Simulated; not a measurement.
Method: DFT PBE, scalar-relativistic, plane waves, PAW. Settings: cutoff 420 eV, Γ-centred meshes spaced at most about 0.3 Å⁻¹, and about 0.25 Å⁻¹ or finer for metals (2π included), Gaussian smearing. No spin polarisation.

Temperature and zero-point effects are left out.

Question: Order these relaxed structures of Sb₅O by energy, lowest first, with the energy over the lowest of them.
A.

Space group F-43m (No. 216). a = 8.622 Å, b = 8.622 Å, c = 8.622 Å, α = 90.00°, β = 90.00°, γ = 90.00°
```csv
atom,site,symmetry,x,y,z
Sb,4d,-43m,0.2500,0.2500,0.7500
Sb,16e,.3m,0.1270,0.3730,0.1270
O,4a,-43m,0.0000,0.0000,0.0000
```

B.

Space group P6/mmm (No. 191). a = 5.884 Å, b = 5.884 Å, c = 5.651 Å, α = 90.00°, β = 90.00°, γ = 120.00°
| atom | site | symmetry | x | y | z |
| --- | --- | --- | --- | --- | --- |
| Sb | 3g | mmm | 0.5000 | 0.0000 | 0.5000 |
| Sb | 2c | -6m2 | 0.3333 | 0.6667 | 0.0000 |
| O | 1a | 6/mmm | 0.0000 | 0.0000 | 0.0000 |

C.

Space group P-62m (No. 189). a = 6.663 Å, b = 6.663 Å, c = 3.883 Å, α = 90.00°, β = 90.00°, γ = 120.00°
```tsv
atom	site	symmetry	x	y	z
Sb	3g	m2m	0.7324	0.0000	0.5000
Sb	2c	-6..	0.6667	0.3333	0.0000
O	1a	-62m	0.0000	0.0000	0.0000
```

Answer: C (0 meV/atom), B (537 meV/atom), A (584 meV/atom). Counting Sb atoms around O (those within 1.25 times the shortest such distance or 1.15 times the sum of covalent radii; a plus sign parts nearer from farther groups; the shortest distance is added where it exceeds 1.18 times the sum of covalent radii): C has O 6 from 2.6 Å; B has O 6+12 from 3.4 Å; A has O 16 from 3.6 Å. B holds Sb–Sb nets (shortest 2.94 Å); A holds Sb–Sb bonds in all directions (shortest 3.00 Å) (bonds between like non-metal atoms; other contacts aren't counted). All come from invented guesses. The lowest form computed isn't among them: it has space group I4/mmm (No. 139), 31.3 Å³/atom and lies 5 meV/atom below the best shown. Even the lowest of the cells shown lies +0.09 eV/atom against the elements.

Spin–orbit coupling, which can matter for Sb, is left out. Cells relaxed within their symmetry can be saddle points. Some structure types and database cells were kept out of the candidates from the start, so a known form may be missing.
